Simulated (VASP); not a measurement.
# C₆H₁₂, magnetic shielding off the nuclei: which settings are enough?

C₆H₁₂, molecule in box, 18 atoms in the cell. PBE, GIPAW shieldings off the nuclei; PAW potentials C, H (PBE set). VASP 6.6.1.

Wanted: isotropic shielding within 0.3 ppm; part along the normal within 0.6 ppm.

Isolated molecule: yes.

POSCAR:
```
H2C
1.0
   13.0000000000      0.0000000000      0.0000000000
    0.0000000000     13.0000000000      0.0000000000
    0.0000000000      0.0000000000     11.0000000000
C H
6 12
Direct
    0.4076266111      0.4352502437      0.5210785227
    0.5099356843      0.3878044170      0.4800123674
    0.6020452903      0.4527643744      0.5212727793
    0.5920228676      0.5647976448      0.4791664946
    0.4898549202      0.6122948525      0.5205889915
    0.3975832007      0.5474496782      0.4794713619
    0.4028321347      0.4322292105      0.6212738252
    0.3425718412      0.3895390652      0.4864716323
    0.5170103489      0.3085784228      0.5145334265
    0.5105642674      0.3823083575      0.3797801744
    0.6069906477      0.4510064013      0.6215084534
    0.6742051429      0.4190846201      0.4871497257
    0.6572784171      0.6105436343      0.5132100777
    0.5963482097      0.5674264180      0.3789159572
    0.4827200466      0.6915462346      0.4861875854
    0.4895227051      0.6176205754      0.6207983762
    0.3924999220      0.5495793760      0.3792533530
    0.3254997423      0.5810424737      0.5140368955
```

The series start from ENCUT (eV): 500; EDIFF (eV): 1e-7; PREC: Accurate; Projectors: LREAL = F, NLSPLINE = T. Each series keeps the choices made before it, and each single choice may use up half of a tolerance.

## ENCUT (eV)

| ENCUT (eV) | Isotropic shielding, largest deviation (ppm) | Part along the normal, largest deviation (ppm) |
|---|---|---|
| 300 | 0.15 | 0.08 |
| 400 | 0.02 | 0.06 |
| 500 | 0.00 | 0.01 |
| 600 | 0.00 | 0.00 |
| 700 (reference) | 0.00 | 0.00 |

Chosen: 300, the loosest value from which every tighter one stays within half of the tolerance.

## EDIFF (eV)

| EDIFF (eV) | Isotropic shielding, largest deviation (ppm) | Part along the normal, largest deviation (ppm) |
|---|---|---|
| 0.0001 | 0.03 | 0.26 |
| 1e-5 | 0.01 | 0.06 |
| 1e-6 | 0.00 | 0.02 |
| 1e-7 (reference) | 0.00 | 0.00 |

Chosen: 0.0001.

## PREC

| PREC | Isotropic shielding, largest deviation (ppm) | Part along the normal, largest deviation (ppm) |
|---|---|---|
| Accurate | 0.00 | 0.00 |
| Normal | 0.00 | 0.01 |

Chosen: Normal; it ran faster than the first row here, though the host's load varied.

## Projectors

| Projectors | Isotropic shielding, largest deviation (ppm) | Part along the normal, largest deviation (ppm) | Time (s) |
|---|---|---|---|
| LREAL = F, NLSPLINE = T | 0.00 | 0.00 | 48 |
| LREAL = Auto | 0.00 | 0.00 | 31 |

Chosen: LREAL = Auto.

## All choices together

| Input | Isotropic shielding, largest deviation (ppm) | Part along the normal, largest deviation (ppm) |
|---|---|---|
| defaults but for LCHIMAG and NUCIND (naive) | 0.02 | 0.22 |
| chosen settings | 0.12 | 0.20 |
| reference settings throughout | 0.00 | 0.00 |

The tolerance is met.

Values of the reference run: Isotropic shielding: 1.427, 1.452, 1.321, 0.638, -0.177, -0.614, -0.726 ppm at the typed points; Part along the normal: -23.38, -15.3, -4.215, 1.06, 3.002, 3.348, 2.958 ppm.

## The input

INCAR:
```
SYSTEM = H2C
GGA = PE
PREC = Normal
ENCUT = 300
EDIFF = 1E-4
LREAL = Auto
LASPH = .TRUE.
ALGO = Normal
NELM = 120
LWAVE = .FALSE.
LCHARG = .FALSE.
LCHIMAG = .TRUE.
LNMR_SYM_RED = .TRUE.
ISMEAR = 0
SIGMA = 0.01
NUCIND = .TRUE.
```

KPOINTS:
```
k-points
0
Gamma
  1 1 1
```

Commands:
```
cat potpaw_PBE.64/C/POTCAR potpaw_PBE.64/H/POTCAR > POTCAR
mpirun -np 4 vasp_std > vasp.out
```

The naive input happens to agree within the tolerance here, in 90 s.

Limits: The box was the same throughout, so what the molecule's periodic images add isn't tested.

The chosen input took VASP 6.6.1 31 s on 4 cores (Intel Xeon 6975P-C (Granite Rapids)), a shared host.

## An input that fails: NUCIND without LCHIMAG

It ends without the result that was asked for.

Changes against the starting input:
```
- LCHIMAG = True
```
